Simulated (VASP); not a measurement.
Here is a VASP 6.6.1 calculation.

The input INCAR:

```
SYSTEM = Be3C
PREC = Accurate
ENCUT = 600
EDIFF = 1E-7
ISMEAR = 0
SIGMA = 0.05
LREAL = .FALSE.
LASPH = .TRUE.
NELM = 80
ALGO = Normal
ISIF = 3
LWAVE = .FALSE.
LCHARG = .FALSE.
METAGGA = R2SCAN
LMIXTAU = .TRUE.
IBRION = 2
NSW = 40
EDIFFG = -0.02
```

File KPOINTS:

```
Automatic mesh
0
G
  12 12 12
  0 0 0
```

POSCAR

```
Be3C
1.0
   -1.5567908200      1.5567908200      3.4124138800
    1.5567908200     -1.5567908200      3.4124138800
    1.5567908200      1.5567908200     -3.4124138800
Be C
3 1
Direct
    0.7500000000      0.2500000000      0.5000000000
    0.2500000000      0.7500000000      0.5000000000
    0.5000000000      0.5000000000      0.0000000000
    0.0000000000      0.0000000000      0.0000000000
```

Potentials or basis: VASP PAW PBE potentials, release 64 (Be, C).

Command:

```sh
$ cat potpaw_PBE.64/Be/POTCAR potpaw_PBE.64/C/POTCAR > POTCAR
$ mpirun -np 1 vasp_std > vasp.out
```

Question: Predict the space group after relaxing (to 0.05 Å).

Answer: I4/mmm (No. 139).

Question: Estimate the relaxed cell.

Answer: a = 3.823 Å, b = 3.823 Å, c = 3.823 Å, α = 134.63°, β = 134.63°, γ = 66.10°.

Stress tensor (GPa, compression positive):
```
0.41 0.00 0.00
0.00 0.41 0.00
0.00 0.00 0.31
```

Caveat: the PAW data sets were made with another functional, which shifts forces and pressure a little.

Time and hardware: the r2SCAN cell relaxation behind this (4 atoms in its input) took 24 min of wall time on one MPI rank of AMD EPYC 7R43 (Zen 3). The host was shared with other jobs.
